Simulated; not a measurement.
This Sn4SeS3 structure is the end of a relaxation. The cell was found from a structure generator's guess, not taken from experiment.

Method: DFT PBE, scalar-relativistic, plane waves, PAW. Cutoff 420 eV, Γ-centred mesh, Gaussian smearing, no spin polarisation.

```yaml
crystal:
  lattice:
    - [4.51429, 0.00000, 0.00000]
    - [0.00000, 4.06440, 0.00000]
    - [-0.00794, 0.00000, 11.50742]
  atoms:
    - { symbol: Sn, position: [0.64329, 0.50000, 0.61392] }
    - { symbol: Sn, position: [0.10557, 0.00000, 0.87516] }
    - { symbol: Sn, position: [0.36855, 0.00000, 0.37953] }
    - { symbol: Sn, position: [0.86535, 0.50000, 0.12527] }
    - { symbol: Se, position: [0.52721, 0.50000, 0.85305] }
    - { symbol: S, position: [0.48172, 0.00000, 0.15417] }
    - { symbol: S, position: [0.02399, 0.00000, 0.64664] }
    - { symbol: S, position: [0.98430, 0.50000, 0.35226] }
```

Formation energies are uncorrected and refer to the elements' standard structures at the same level. The references include grey tin.

Problem. Find its symmetry and describe it.

Solution. Pm (No. 6). Conventional cell: a = 4.514 Å, b = 4.064 Å, c = 11.507 Å, β = 90.0°. Sn on its first site is surrounded by 2 S at 2.69 Å and 1 Se at 2.80 Å; around Sn on its second site lie 1 S at 2.66 Å, 2 Se at 2.80 Å and 2 Se at 3.32 Å; Se has 3 Sn at 2.80 Å; S on its first site has 3 Sn at 2.64–2.69 Å; 4 more sites not described.

Problem. How far does it lie from the elements in energy?

Solution. −0.449 eV/atom. A negative formation energy is needed for stability but isn't enough: competing phases decide.

Problem. Is it a metal?

Solution. No, the gap on the 6×8×4 mesh is 0.82 eV.

The last run used a 6×8×4 mesh (in the run's order of axes) for its 8-atom cell and Gaussian smearing of 0.02 eV. Weakly bound directions are ill-defined at this level, which has no dispersion term. Kohn–Sham gaps at this level usually fall short of measured ones. The reference forms of S and Se are held partly by dispersion forces, which this level lacks. A structure relaxed within its symmetry needn't be a true minimum.

Wall times with 8 atoms in the input, where recorded: PBE single point, 11 s; PBE cell relaxation (2 runs), 3 to 9.4 min each. They ran on one thread of Arm Neoverse V2. Launch command: `dft run input.yaml --threads 1 --pin off --max-ram 2560MiB --backend cpu --events-out ev --progress --plain --runs-dir out`. The times give a sense of scale, and aren't a controlled comparison. The hosts were shared with other jobs. The program was a development build.
